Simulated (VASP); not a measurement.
Crystal: ScSi.

```
CELL_PARAMETERS angstrom
0.00000 2.50743 2.50743
2.50743 0.00000 2.50743
2.50743 2.50743 0.00000
ATOMIC_POSITIONS crystal
Sc 0.00000 0.00000 0.00000
Si 0.50000 0.50000 0.50000
```

The cell was built by a generator and needn't be a form met in nature.

- Program: VASP 6.6.1
- Task: relaxation of cell and atoms
- Functional: PBE
- Potentials or basis: VASP PAW PBE potentials, release 64 (Sc_sv, Si)
- Cutoff: 600 eV
- k mesh: 9 × 9 × 9
- Occupations: gaussian, width 0.05 eV
- Spin: no spin polarisation

At the start: pressure 30.5 GPa; volume 15.76 Å³/atom.

**Question.** How do energy, volume and symmetry change on relaxing?

**Answer.** Over 3 steps the energy falls by 357.9 meV/atom and the volume is 20.34 Å³/atom (+29.1 %); space group Fm-3m (No. 225, to 0.05 Å).

Step by step:
```csv
step,energy change (eV),largest force (eV/Å),pressure (GPa),volume (Å³)
1,0.0000,0.0000,30.47,31.53
2,-0.5196,0.0000,-8.45,47.29
3,-0.7157,0.0000,0.02,40.69
```

Final structure:
```
Sc Si
1.0
     0.00000    2.72993    2.72993
     2.72993    0.00000    2.72993
     2.72993    2.72993    0.00000
Sc Si
1 1
Cartesian
  0.0000 0.0000 0.0000
  2.7299 2.7299 2.7299
```

Caveat: the volume moved by over 15 % at a fixed basis, so the end points are rough.

The PBE cell relaxation behind this (2 atoms in its input) took 42 s of wall time on one MPI rank of Intel Xeon Platinum 8259CL (Skylake/Cascade Lake). Command: `mpirun -np 1 vasp_std > vasp.out`. The host was shared with other jobs, which can slow a run.
